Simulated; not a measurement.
Computed with an electronic-structure code, DFT PBE, scalar-relativistic, plane waves, PAW. Settings: cutoff 420 eV, Γ-centred meshes spaced at most about 0.3 Å⁻¹, and about 0.25 Å⁻¹ or finer for metals (2π included), Gaussian smearing. No spin polarisation.

Temperature and zero-point effects are left out.

Two forms of Cd₃CuO were relaxed alike.

A.

Space group P4/mmm (No. 123). a = 3.151 Å, b = 3.151 Å, c = 10.031 Å, α = 90.00°, β = 90.00°, γ = 90.00°
| atom | site | symmetry | x | y | z |
| --- | --- | --- | --- | --- | --- |
| Cd | 1d | 4/mmm | 0.5000 | 0.5000 | 0.5000 |
| Cd | 2h | 4mm | 0.5000 | 0.5000 | 0.1647 |
| Cu | 1a | 4/mmm | 0.0000 | 0.0000 | 0.0000 |
| O | 1b | 4/mmm | 0.0000 | 0.0000 | 0.5000 |

B.

Space group P4mm (No. 99). a = 3.140 Å, b = 3.140 Å, c = 8.697 Å, α = 90.00°, β = 90.00°, γ = 90.00°
```csv
atom,site,symmetry,x,y,z
Cd,1b,4mm,0.5000,0.5000,0.4158
Cd,1a,4mm,0.0000,0.0000,0.0659
Cd,1a,4mm,0.0000,0.0000,0.6638
Cu,1b,4mm,0.5000,0.5000,0.8538
O,1b,4mm,0.5000,0.5000,0.1610
```

**Question.** Which would you expect to be lower, and how large is the difference?

**Answer.** B is lower, by 97 meV/atom. A has space group P4/mmm (No. 123), 19.9 Å³/atom and no gap on its mesh; B has space group P4mm (No. 99), 17.1 Å³/atom and no gap. Counting Cd or Cu atoms around O (for each partner element, those within 1.25 times its shortest distance or 1.15 times the sum of covalent radii, where it is the nearest in units of that sum or under 1.3), A has O 4 and B has O 5. The denser one is the lower, and pressure would at first widen the difference. Both come from invented guesses. The lowest form computed isn't among them: it has space group P4/mmm (No. 123), 17.4 Å³/atom and lies 12 meV/atom below the best shown.

A magnetic state wasn't ruled out in cells without spin, among them P4/mmm, P4mm. No Hubbard U is applied to the 3d shell of Cu. Cells relaxed within their symmetry can be saddle points. Some structure types and database cells were kept out of the candidates from the start, so a known form may be missing.
